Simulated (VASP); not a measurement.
# BeTe: deformation potentials

BeTe, F-43m (no. 216), 2 atoms in the cell. PBE, strained cells; PAW potentials Te, Be (PBE set).

Relative volume step: 0.01.

## Input

INCAR.step1:
```
SYSTEM = BeTe
ALGO = Normal ; EDIFF = 1E-7
EDIFFG = -0.005 ; ENCUT = 380
IBRION = 2 ; ISIF = 3
ISMEAR = 0 ; KPAR = 4
LASPH = .TRUE. ; LCHARG = .FALSE.
LREAL = .FALSE. ; LWAVE = .FALSE.
NELM = 100 ; NSW = 30
PREC = Accurate ; SIGMA = 0.05
```

INCAR.step2, as INCAR.step1 but for:
```
- EDIFF = 1E-7
- EDIFFG = -0.005
- ENCUT = 380
- IBRION = 2
- ISIF = 3
- NSW = 30
+ EDIFF = 1E-6
+ ENCUT = 400
```

INCAR.step7, as INCAR.step2 but for:
```
+ EDIFFG = -0.005
+ IBRION = 2
+ NSW = 15
```

KPOINTS.step1:
```
k-points
0
Gamma
  7 7 7
```

KPOINTS.step2:
```
Automatic mesh
0
Gamma
  10 10 10
  0 0 0
```

POSCAR.step1:
```
BeTe
1.0
    0.0000000000      2.7700000000      2.7700000000
    2.7700000000      0.0000000000      2.7700000000
    2.7700000000      2.7700000000      0.0000000000
Te Be
1 1
Direct
    0.2500000000      0.2500000000      0.2500000000
    0.0000000000      0.0000000000      0.0000000000
```

POSCAR.step2:
```
BeTe
1.0
    0.0000000000      2.8340057582      2.8340057582
    2.8340057582      0.0000000000      2.8340057582
    2.8340057582      2.8340057582      0.0000000000
Te Be
1 1
Direct
    0.2500000000      0.2500000000      0.2500000000
    0.0000000000      0.0000000000      0.0000000000
```

POSCAR.step3:
```
BeTe
1.0
    0.0000000000      2.8434211289      2.8434211289
    2.8434211289      0.0000000000      2.8434211289
    2.8434211289      2.8434211289      0.0000000000
Te Be
1 1
Direct
    0.2500000000      0.2500000000      0.2500000000
    0.0000000000      0.0000000000      0.0000000000
```

POSCAR.step4:
```
BeTe
1.0
    0.0000000000      2.8245274072      2.8245274072
    2.8245274072      0.0000000000      2.8245274072
    2.8245274072      2.8245274072      0.0000000000
Te Be
1 1
Direct
    0.2500000000      0.2500000000      0.2500000000
    0.0000000000      0.0000000000      0.0000000000
```

POSCAR.step5:
```
BeTe
1.0
    0.0000000000      2.8269207438      2.8481757870
    2.8269207438      0.0000000000      2.8481757870
    2.8269207438      2.8269207438      0.0000000000
Te Be
1 1
Direct
    0.2500000000      0.2500000000      0.2500000000
    0.0000000000      0.0000000000      0.0000000000
```

POSCAR.step6:
```
BeTe
1.0
    0.0000000000      2.8410907726      2.8198357294
    2.8410907726      0.0000000000      2.8198357294
    2.8410907726      2.8410907726      0.0000000000
Te Be
1 1
Direct
    0.2500000000      0.2500000000      0.2500000000
    0.0000000000      0.0000000000      0.0000000000
```

POSCAR.step7:
```
BeTe
1.0
    0.0141700288      2.8410907726      2.8410907726
    2.8410907726      0.0141700288      2.8410907726
    2.8410907726      2.8410907726      0.0141700288
Te Be
1 1
Direct
    0.2500000000      0.2500000000      0.2500000000
    0.0000000000      0.0000000000      0.0000000000
```

POSCAR.step8:
```
BeTe
1.0
   -0.0141700288      2.8269207438      2.8269207438
    2.8269207438     -0.0141700288      2.8269207438
    2.8269207438      2.8269207438     -0.0141700288
Te Be
1 1
Direct
    0.2500000000      0.2500000000      0.2500000000
    0.0000000000      0.0000000000      0.0000000000
```

Commands (each step's output is kept before the next begins):
```
cat potpaw_PBE.64/Te/POTCAR potpaw_PBE.64/Be/POTCAR > POTCAR
cp INCAR.step1 INCAR
cp KPOINTS.step1 KPOINTS
cp POSCAR.step1 POSCAR
mpirun -np 4 vasp_std > vasp.out
rm WAVECAR CHG
cp INCAR.step2 INCAR
cp KPOINTS.step2 KPOINTS
cp POSCAR.step2 POSCAR
mpirun -np 4 vasp_std > vasp.out
rm WAVECAR CHG
cp POSCAR.step3 POSCAR
mpirun -np 4 vasp_std > vasp.out
rm WAVECAR CHG
cp POSCAR.step4 POSCAR
mpirun -np 4 vasp_std > vasp.out
rm WAVECAR CHG
cp POSCAR.step5 POSCAR
mpirun -np 4 vasp_std > vasp.out
rm WAVECAR CHG
cp POSCAR.step6 POSCAR
mpirun -np 4 vasp_std > vasp.out
rm WAVECAR CHG
cp INCAR.step7 INCAR
cp POSCAR.step7 POSCAR
mpirun -np 4 vasp_std > vasp.out
rm WAVECAR CHG
cp POSCAR.step8 POSCAR
mpirun -np 4 vasp_std > vasp.out
```

## Result

- Gap against ln V (eV): 2.37
- Direct gap at Γ against ln V (eV): -0.32
- Gap under pressure, all axes scaled alike (meV/GPa): -42.0
- b, tetragonal strain (eV): -1.77
- d, trigonal strain (eV): -4.32
- Gap on the mesh run (eV): 2.020
- Modulus for equal scaling of all axes (GPa): 57

Limits: b and d are read from the valence top without spin-orbit coupling.

VASP 6.6.1 took 143 s on 4 cores (AMD EPYC 7R43 (Zen 3)), a shared host.
